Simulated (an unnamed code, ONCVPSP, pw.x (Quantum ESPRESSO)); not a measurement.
# From atom to crystal: ONCV potential for Al

```json
{"Element": "Al (Z = 13)", "Generator": "ONCVPSP 4.0.1.1 (patched build)", "Type": "optimised norm-conserving Vanderbilt (ONCV)", "Functional": "LDA (Perdew-Wang 92)", "Relativity": "scalar-relativistic", "Frozen core": "[Ne]", "Valence charge": "3", "Reference configuration": "3s2 3p1", "Partial waves": "3s: rc 2.05 bohr, ncon 3, nbas 8, qcut 2.5 1/bohr, 2 projectors, debl 1.2 Ha; 3p: rc 2.65 bohr, ncon 4, nbas 7, qcut 3.7 1/bohr, 3 projectors, debl 1 Ha; d scattering state at 0.47 Ha: rc 2.75 bohr, ncon 4, nbas 8, qcut 4.1 1/bohr, 2 projectors, debl 1.5 Ha", "Local potential": "polynomial inside 1.70 bohr (lpopt 4, dvloc0 3 Ha)", "Core correction": "Teter function, fcfact 5.25, rcfact 1.1"}
```

Crystal test: sc Al in pw.x 7.5, no spin, 12³ k-points, Fermi–Dirac smearing 0.01 Ry, cutoffs 110/440 Ry. The reference is all-electron LAPW (unnamed code) with the same functional, mesh and smearing; V0 and B0 come from Birch–Murnaghan fits to the pressures at five volumes. Errors are pseudo minus all-electron; Δ is the rms difference of the E(V) curves that follow from these fits, minima aligned, over ±6 % about the mean V0. Mesh and smearing are coarse, so the numbers serve the comparison and aren't converged zero-temperature values; the lattice is a test structure that the element need not adopt.

All-electron: a0 = 2.683 Å (V0 = 19.31 Å³/atom), B0 = 60.7 GPa.

Question: How far does the potential miss the all-electron equation of state?

Answer: mean pressure error (GPa): -0.34; a0 (Å): 2.678; a0 error (%): -0.18; B0 error (%): -1.2; Δ (meV/atom): 1.4. The largest radius (2.75 bohr) exceeds half the bond length (2.53 bohr), so the spheres overlap, which is one possible source of error among others.

```csv
V (Å³/atom),P all-electron (GPa),P pseudo (GPa)
18.267,3.82,3.36
18.747,1.93,1.53
19.228,0.27,-0.06
19.709,-1.18,-1.46
20.189,-2.45,-2.69
```

Question: At the middle volume, how do free energy and pressure move when the wave cutoff is lowered (ecutrho kept at four times it)?

Answer:

```json
{"cutoff (Ry)": "50", "shift of F (meV/atom)": "+22.9", "shift of P (GPa)": "-0.22"}
{"cutoff (Ry)": "66", "shift of F (meV/atom)": "+15.6", "shift of P (GPa)": "+0.03"}
{"cutoff (Ry)": "88", "shift of F (meV/atom)": "+3.5", "shift of P (GPa)": "-0.27"}
```

The run at the middle volume (84 k-points, 6 iterations) took about 30 s on one core of a shared host (Neoverse-N1, 64 threads, 124 GiB, load 55).
